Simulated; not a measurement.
Here is an unrelaxed guess for Al3GaSb4.

```cif
data_structure
_symmetry_space_group_name_H-M 'P-43m'
_symmetry_Int_Tables_number 215
_cell_length_a 5.7061
_cell_length_b 5.7061
_cell_length_c 5.7061
_cell_angle_alpha 90.000
_cell_angle_beta 90.000
_cell_angle_gamma 90.000
_cell_volume 185.79
loop_
_atom_site_label
_atom_site_type_symbol
_atom_site_symmetry_multiplicity
_atom_site_Wyckoff_symbol
_atom_site_fract_x
_atom_site_fract_y
_atom_site_fract_z
_atom_site_occupancy
Al1 Al 3 d 0.50000 0.00000 0.00000 1
Ga1 Ga 1 b 0.50000 0.50000 0.50000 1
Sb1 Sb 4 e 0.25000 0.75000 0.25000 1
```

Theory: DFT PBE, scalar-relativistic, plane waves, PAW. Cutoff 420 eV; k points 4×4×4 on the computed 8-atom cell (Γ-centred); Gaussian smearing, width 0.10 eV; no spin polarisation.

The zero of energy is the elements' standard structures at the same level; no fitted shifts are applied.

Problem. Estimate its pressure, forces and energy as it stands.

Solution. The pressure is 22.3 GPa (it wants to expand), the largest force is 0.03 eV/Å, and the energy is +0.21 eV/atom against the elements. The shortest distance is 2.47 Å.

Problem. How much does it gain on relaxing, and where does it end?

Solution. Relaxing gains about 0.38 eV/atom in 10 ionic steps and ends at −0.169 eV/atom on the finer mesh. The symmetry stays P-43m (No. 215). The volume per atom grows by 29.8 %, from 23.2 to 30.1 Å³. The shortest distance goes from 2.47 Å (Al–Sb and Ga–Sb) to 2.70 Å (Al–Sb and Ga–Sb). Conventional cell: a = 6.225 Å. Al is surrounded by 4 Sb at 2.70 Å; Ga is surrounded by 4 Sb at 2.70 Å; Sb is surrounded by 3 Al at 2.70 Å and 1 Ga at 2.70 Å.

The last run used a 6×6×6 mesh for its 8-atom cell and Gaussian smearing of 0.02 eV. These runs have no spin–orbit coupling, which can matter for Sb. The relaxation can't lower the symmetry of the start. A later test with randomly moved atoms came back to the same energy, though modes that don't fit the test's cell weren't probed.

Wall-clock times with 8 atoms in the input, where recorded: PBE single point, 8.2 s; PBE cell relaxation (2 runs), 64 to 66 s each. They ran on one thread of Intel Xeon Platinum 8259CL (Skylake/Cascade Lake). Launch command: `dft run input.yaml --threads 1 --pin off --max-ram 2560MiB --backend cpu --events-out ev --progress --plain --runs-dir out`. Each time covers all that its run computed. The hosts were shared, so the times are rough. The program was a development build.
